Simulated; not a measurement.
BaSnPH, a known structure type with other elements, at an estimated volume

```
P Ba Sn H
1.0
     2.28959    3.96569    0.00000
    -2.28959    3.96569    0.00000
     0.00000    0.00000    5.51359
P Ba Sn H
1 1 1 1
Direct
  0.66670 0.66660 0.55060
  0.00000 0.00000 0.00000
  0.33330 0.33340 0.44630
  0.66670 0.66660 0.88300
```

The numbers come from plane-wave PAW DFT: PBE, spin-orbit coupling, 420 eV, 6×6×6 Γ-centred k points, cold occupations (width 0.0989 eV). Nothing was relaxed.

The state carries no moments; the state need not be the lowest.

**Electronic structure.** It is a metal, with about 2 states/eV a cell as the mean within 0.25 eV of the Fermi level, mostly Sn p (36 %) and P p (21 %).
**Stress.** The pressure is 0.1 GPa (compression positive), so with the atoms held at these fractions the cell is close to zero pressure. The principal stresses -4.4, 2.4, 2.4 GPa differ, so its shape would change too.
**Charges.** Bader charges in e: Ba +1.23, Sn -0.07, P -0.73, H -0.43. In the mean Ba gives up most and P takes most.
**Formation energy.** -0.21 eV an atom against the elements' usual phases (free molecules for gases, crystals otherwise, with no correction for O₂ or N₂), so it is bound against them; other compounds may still compete. Relaxing would lower it.
**Forces.** The largest is on Ba2: 0.59 eV/Å, components (0.00, 0.00, -0.59). It makes 76° with the line to a nearest neighbour, H4 at 2.72 Å.

Origin: a known structure type with other elements, at an estimated volume, so it need not be a known compound.

It took 49 s on 2 threads of Arm Neoverse V2 (shared host), peak memory 0.72 GiB, starting from a saved density. The time holds forces, stress, Bader, DOS, bands, ELF.
